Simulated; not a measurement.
**Two states of CuO**

```
CELL_PARAMETERS angstrom
4.25826 2.12913 2.12913
2.12913 4.25826 2.12913
2.12913 2.12913 4.25826
ATOMIC_POSITIONS crystal
Cu 0.00000 0.00000 0.00000
Cu 0.50000 0.50000 0.50000
O 0.25000 0.25000 0.25000
O 0.75000 0.75000 0.75000
```

Single point with r2SCAN, with U_eff = 6.69 eV on Cu d (all-electron-ortho-atomic projectors). Cutoff 500 eV, PAW datasets, 7×7×7 Γ-centred k mesh, fermi-dirac filling (width 0.0137 eV).

State A: Cu1 up, Cu2 down (collinear spin). State B: Cu1 up, Cu2 up (collinear spin).

Question: Compare the two self-consistent states.

Answer: State A is lower by 1.0 meV an atom at zero smearing.

```tsv
state	free energy (meV/atom)	largest moment in a small sphere (μB)	net moment (μB/cell)	gap on mesh (eV)	pressure (GPa)	largest force (eV/Å)
A	0.0	0.78	0.00	1.48	-4.6	1.54
B	1.0	0.79	2.00	1.35	-4.5	1.56
```

Origin: a known structure type with other elements, at an estimated volume, so it need not be a known compound. Caveats: atoms or cell far from equilibrium; the state breaks the symmetry of the cell; an odd or shifted mesh can miss the band edges, so this level's true gap may be smaller.

Cost: of two timed runs behind this (inputs of 4 atoms), the shorter took 4.2 min of wall time and the longer 4.4 min, on one thread (processor not recorded). The program was a development build.
